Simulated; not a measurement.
All numbers below come from DFT PBE, scalar-relativistic, plane waves, PAW. All cells share a 420 eV cutoff and Γ-centred k meshes spaced at most about 0.3 Å⁻¹ (about 0.25 or finer for metals, 2π included). No spin polarisation in the final relaxations.

All energies are static (0 K, no zero-point motion). All come from trial cells, and lower structures may exist.

Task: These unrelaxed guesses for Ta2GeO are each relaxed within their symmetry. Order them by the energy at which they end, lowest first.
A.

```
Ta Ge O
1.0
     3.67965    0.00000    0.00000
    -1.83983    3.18667    0.00000
     0.00000    0.00000    4.63274
Ta Ge O
2 1 1
Direct
  0.33333 0.66667 0.27425
  0.66667 0.33333 0.72575
  0.00000 0.00000 0.00000
  0.00000 0.00000 0.50000
```

B.

```
Ta Ge O
1.0
     3.68764    0.00000    0.00000
     0.00000    3.68764    0.00000
     0.00000    0.00000    5.24283
Ta Ge O
2 1 1
Direct
  0.50000 0.00000 0.75750
  0.00000 0.50000 0.24250
  0.00000 0.00000 0.50000
  0.50000 0.50000 0.00000
```

C.

```
Ta Ge O
1.0
     3.95988    0.00000    0.00000
     0.00000    3.95988    0.00000
     0.00000    0.00000    4.69626
Ta Ge O
2 1 1
Direct
  0.00000 0.00000 0.14035
  0.50000 0.50000 0.42354
  0.00000 0.00000 0.78666
  0.00000 0.00000 0.50816
```

D.

```
Ta Ge O
1.0
     3.64724    0.00000    0.00000
     0.00000    3.64724    0.00000
     0.00000    0.00000    8.57710
Ta Ge O
4 2 2
Cartesian
  1.8236 0.0000 1.4530
  0.0000 1.8236 7.1241
  0.0000 0.0000 4.2886
  1.8236 1.8236 4.2886
  1.8236 0.0000 6.4598
  0.0000 1.8236 2.1173
  0.0000 0.0000 0.0000
  1.8236 1.8236 0.0000
```

Result: D (ends in P4/nmm, 0 meV/atom), A (ends in P-3m1, 106 meV/atom), C (ends in P4mm, 242 meV/atom), B (ends in P-4m2, 0.31 eV/atom).

These runs have no spin–orbit coupling, which can matter for Ta. Cells relaxed within their symmetry can be saddle points. Some types were kept out of the candidates beforehand, so the set may lack a known form.

Time and hardware: 4 of the runs behind this (PBE cell relaxation; inputs of 4 to 8 atoms) took 48 s to 3.5 min of wall time each, on one thread of Intel Xeon Platinum 8488C (Sapphire Rapids). Launch command: `dft run input.yaml --threads 1 --pin off --max-ram 2560MiB --backend cpu --events-out ev --progress --plain --runs-dir out`. The hosts were shared, and the program was a development build.
